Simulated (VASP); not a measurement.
# Results of a VASP single-point calculation on MgTe (strained rocksalt)

POSCAR

```
Mg Te
 1.0000000000000000
    -0.1456005749000000    2.9705403264000001    2.9705403264000001
     2.9705403264000001   -0.1456005749000000    2.9705403264000001
     2.9705403264000001    2.9705403264000001   -0.1456005749000000
 Mg  Te
   1   1
Cartesian
  0.0000000000000000  0.0000000000000000  0.0000000000000000
  2.8977400389500008  2.8977400389500008  2.8977400389500003
```

```json
{"gap between bands v and c": "-0.03 eV (bands overlap: a metal)", "least direct gap": "1.29 eV"}
```

Band v is the last that the valence electrons fill when counted band by band, and c is the next. Levels in eV from the top of v:

```
point    v−1      v      c   c+1
    Γ  -0.59   0.00   1.29  5.34
    X  -2.30  -1.75  -0.03  2.95
    K  -3.37  -1.93   1.11  5.14
    L  -1.13  -1.13   2.32  3.60
    W  -3.28  -2.88   2.60  4.56
```

Q: Which of these levels of theory gave these results?
A. PBEsol
B. r²SCAN
C. HSE06
D. PBE
E. PBE0
F. LDA
G. PBE with spin–orbit coupling

A: D.

The INCAR was:

```
ISIF = 2
ENCUT = 520
NELM = 120
LREAL = .FALSE.
SIGMA = 0.02
NSW = 0
IBRION = -1
EDIFF = 1E-7
NBANDS = 11
GGA = PE
LASPH = .TRUE.
LCHARG = .FALSE.
PREC = Accurate
LWAVE = .FALSE.
ISMEAR = -1
```

Cost: the PBE single point behind this (2 atoms in its input) took 35 s of wall time on one MPI rank of Intel Xeon Platinum 8488C. Launch command: `mpirun -np 1 vasp_std`. The host was shared with other jobs, which can slow a run.
